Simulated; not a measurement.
All numbers below come from DFT PBE, scalar-relativistic, plane waves, PAW. Settings: cutoff 420 eV, Γ-centred meshes spaced at most about 0.3 Å⁻¹ (2π included), Gaussian smearing. No spin polarisation in the final relaxations.

These are static total energies at zero pressure. All come from trial cells, and lower structures may exist.

Question: Order these relaxed structures of ScAl₂N₃ by energy, lowest first, with the energy over the lowest of them.
A.

```xyz
12
Lattice="3.2538 0.0000 0.0000 -1.6269 2.8178 0.0000 0.0000 0.0000 15.5843" Properties=species:S:1:pos:R:3 pbc="T T T"
Sc    1.6269    0.9393    7.7568
Sc    0.0000    1.8786   15.5490
Al    1.6269    0.9393    2.6808
Al    1.6269    0.9393   12.9122
Al    0.0000    1.8786    5.1201
Al    0.0000    1.8786   10.4730
N     1.6269    0.9393    4.5946
N     1.6269    0.9393    9.9195
N     1.6269    0.9393   14.8111
N     0.0000    1.8786    2.1273
N     0.0000    1.8786    7.0190
N     0.0000    1.8786   12.3868
```

B.

```xyz
6
Lattice="-1.5154 1.5154 6.2807 1.5154 -1.5154 6.2807 1.5154 1.5154 -6.2807" Properties=species:S:1:pos:R:3 pbc="T T T"
Sc    0.0000    0.0000    6.2807
Al    0.0000    0.0000   10.4240
Al    0.0000    0.0000    2.1373
N     0.0000    0.0000    0.0000
N     0.0000    0.0000    8.4610
N     0.0000    0.0000    4.1004
```

C.

```xyz
12
Lattice="5.6772 0.0000 0.0000 -2.8386 4.9166 0.0000 0.0000 0.0000 5.0974" Properties=species:S:1:pos:R:3 pbc="T T T"
Sc    2.8386    1.6389    5.0288
Sc    0.0000    3.2778    5.0288
Al   -0.9255    1.6030    2.5499
Al    1.9131    3.3136    2.5499
Al    1.8510    0.0000    2.5499
Al    0.0000    0.0000    5.0850
N    -0.8775    1.5198    4.4432
N     1.9612    3.3968    4.4432
N     1.7549    0.0000    4.4432
N     2.8386    1.6389    2.0857
N     0.0000    3.2778    2.0857
N     0.0000    0.0000    1.9128
```

D.

```xyz
6
Lattice="3.2157 0.0000 0.0000 -1.6078 2.7849 0.0000 0.0000 0.0000 8.0023" Properties=species:S:1:pos:R:3 pbc="T T T"
Sc    0.0000    0.0000    7.9993
Al    0.0000    1.8566    5.2700
Al    1.6078    0.9283    2.7549
N     0.0000    1.8566    7.1732
N     1.6078    0.9283    4.6675
N     0.0000    0.0000    2.1434
```

Answer: C (0 meV/atom), A (19 meV/atom), D (55 meV/atom), B (87 meV/atom). Forms: C Sc and Al ordered on wurtzite sites, P31m; A Sc and Al ordered on wurtzite sites, P6_3mc; D Sc and Al ordered on zinc blende sites, P3m1; B Sc and Al ordered on rock salt sites, I4/mmm. Counting N atoms around Al and Sc (those within 1.25 times the shortest such distance or 1.15 times the sum of covalent radii): C has Sc 4, Al 4; A has Sc 4, Al 4; D has Sc 4, Al 4; B has Sc 6, Al 6.

Cells relaxed within their symmetry can be saddle points. Some candidate types were left out of the draw beforehand, so a known form may be missing.

Cost: 4 of the runs behind this (PBE cell relaxation; inputs of 6 to 12 atoms) took 84 s to 2.7 min of wall time each, on one thread of Intel Xeon at 2.5 GHz (Skylake/Cascade Lake). Launch command: `dft run input.yaml --threads 1 --pin off --max-ram 2560MiB --backend cpu --events-out ev --progress --plain --runs-dir out`. The hosts were shared with other jobs. The program was a development build.
